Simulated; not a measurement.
All numbers below come from DFT PBE, scalar-relativistic, plane waves, PAW. Cutoff 420 eV, Γ-centred meshes of about 0.25 Å⁻¹ or finer for metals and 0.3 Å⁻¹ for insulators (2π included), Gaussian smearing. No spin polarisation.

These are static total energies at zero pressure.

Two forms of Si2Ge were relaxed alike.

A.

```yaml
crystal:
  lattice:
    - [-1.96358, 1.96358, 8.33094]
    - [1.96358, -1.96358, 8.33094]
    - [1.96358, 1.96358, -8.33094]
  atoms:
    - { symbol: Si, position: [0.08482, 0.58482, 0.50000] }
    - { symbol: Si, position: [0.41518, 0.91518, 0.50000] }
    - { symbol: Si, position: [0.66518, 0.66518, 0.00000] }
    - { symbol: Si, position: [0.33482, 0.33482, 0.00000] }
    - { symbol: Ge, position: [0.00000, 0.00000, 0.00000] }
    - { symbol: Ge, position: [0.75000, 0.25000, 0.50000] }
```

B.

```yaml
crystal:
  lattice:
    - [-1.96355, 5.89356, 2.77949]
    - [1.96355, -5.89356, 2.77949]
    - [1.96355, 5.89356, -2.77949]
  atoms:
    - { symbol: Si, position: [0.20887, 0.12889, 0.07998] }
    - { symbol: Si, position: [0.79113, 0.87111, 0.92002] }
    - { symbol: Si, position: [0.54890, 0.12889, 0.42002] }
    - { symbol: Si, position: [0.45110, 0.87111, 0.57998] }
    - { symbol: Ge, position: [0.13330, 0.88330, 0.25000] }
    - { symbol: Ge, position: [0.86670, 0.11670, 0.75000] }
```

Task: Which placement of the atoms is lower in energy, and by how much?

Result: B is lower, by 4 meV/atom. The two share one framework of sites and differ in which element sits where. A has Si and Ge ordered on diamond sites, space group I4_1/amd (No. 141), 21.4 Å³/atom and a gap of 0.49 eV on its mesh; B has Si and Ge ordered on diamond sites, space group Imma (No. 74), 21.4 Å³/atom and a gap of 0.49 eV. Counting Ge atoms around Si (those within 1.25 times the shortest such distance or 1.15 times the sum of covalent radii), A has Si 2 and B has Si 1. In A, Si is surrounded by 2 Si at 2.38 Å and 2 Ge at 2.42 Å; Ge has 4 Si at 2.42 Å. In B, Si has 3 Si at 2.37–2.38 Å and 1 Ge at 2.42 Å; Ge is surrounded by 2 Si at 2.42 Å and 2 Ge at 2.46 Å. Both come from trial cells of a structure search.

Kohn–Sham gaps at this level usually fall short of measured ones. Cells relaxed within their symmetry can be saddle points.

Timing: of two of the runs behind this (PBE cell relaxation; inputs of 6 atoms), the shorter needed 65 s of wall time and the longer 1.9 min, on one thread of Intel Xeon 6975P-C (Granite Rapids). Launch command: `dft run input.yaml --threads 1 --pin off --max-ram 2560MiB --backend cpu --events-out ev --progress --plain --runs-dir out`. The hosts were shared with other jobs. The program was a development build.
